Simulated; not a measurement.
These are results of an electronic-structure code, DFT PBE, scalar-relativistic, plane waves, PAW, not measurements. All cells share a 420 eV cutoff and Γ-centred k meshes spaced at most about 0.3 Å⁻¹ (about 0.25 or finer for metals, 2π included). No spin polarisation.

Temperature and zero-point effects are left out.

**Question.** Order these relaxed structures of Be3CdS2 by energy, lowest first, with the energy over the lowest of them.
A.

```
CELL_PARAMETERS angstrom
2.77620 -5.37539 0.00000
2.77620 5.37539 0.00000
0.00000 0.00000 3.21644
ATOMIC_POSITIONS crystal
Be 0.18006 0.81994 0.50000
Be 0.81994 0.18006 0.50000
Be 0.50000 0.50000 0.00000
Cd 0.00000 0.00000 0.00000
S 0.63501 0.36499 0.50000
S 0.36499 0.63501 0.50000
```

B.

```
CELL_PARAMETERS angstrom
3.42255 -4.68129 0.00000
3.42255 4.68129 0.00000
-1.38756 0.00000 2.97284
ATOMIC_POSITIONS crystal
Be 0.00000 0.50000 0.50000
Be 0.50000 0.00000 0.50000
Be 0.50000 0.50000 0.50000
Cd 0.00000 0.00000 0.00000
S 0.66226 0.33774 0.00000
S 0.33774 0.66226 0.00000
```

C.

```
CELL_PARAMETERS angstrom
5.59760 0.00000 0.00000
-2.79880 4.84766 0.00000
0.00000 0.00000 3.14194
ATOMIC_POSITIONS crystal
Be 0.50000 0.50000 0.50000
Be 0.50000 0.00000 0.50000
Be 0.00000 0.50000 0.50000
Cd 0.00000 0.00000 0.50000
S 0.66667 0.33333 0.00000
S 0.33333 0.66667 0.00000
```

D.

```
CELL_PARAMETERS angstrom
5.22497 0.00000 0.00000
0.00000 5.22497 0.00000
0.00000 0.00000 3.91966
ATOMIC_POSITIONS crystal
Be 0.00000 0.00000 0.00000
Be 0.00000 0.50000 0.50000
Be 0.50000 0.00000 0.50000
Cd 0.50000 0.50000 0.00000
S 0.00000 0.50000 0.00000
S 0.50000 0.00000 0.00000
```

**Answer.** C (0 meV/atom), A (11 meV/atom), B (64 meV/atom), D (528 meV/atom). Forms: C P6/mmm; A Cmmm; B C2/m; D P4/mmm. Counting S atoms around Be and Cd (those within 1.25 times the shortest such distance or 1.15 times the sum of covalent radii; a plus sign parts nearer from farther groups; the shortest distance is added where it is long for a bond; a slash parts the counts of unlike sites): C has Be 4, Cd 12 from 3.6 Å; A has Be 1/4, Cd 8+4 from 3.5 Å; B has Be 2/4, Cd 2+8 from 3.2 Å; D has Be 2/4 from 2.6 Å, Cd 4. All come from invented guesses. Shaken at random and relaxed again, C falls into a cell with space group P2_12_12 (No. 18), 0.35 eV/atom lower and the lowest form computed, so it is a saddle point or a shallow minimum. Even the lowest of the cells shown lies +0.04 eV/atom against the elements.

For metals, differences of a few meV/atom aren't resolved. Cells without such a test can be saddle points. Some types were kept out of the candidates beforehand, so the set may lack a known form.
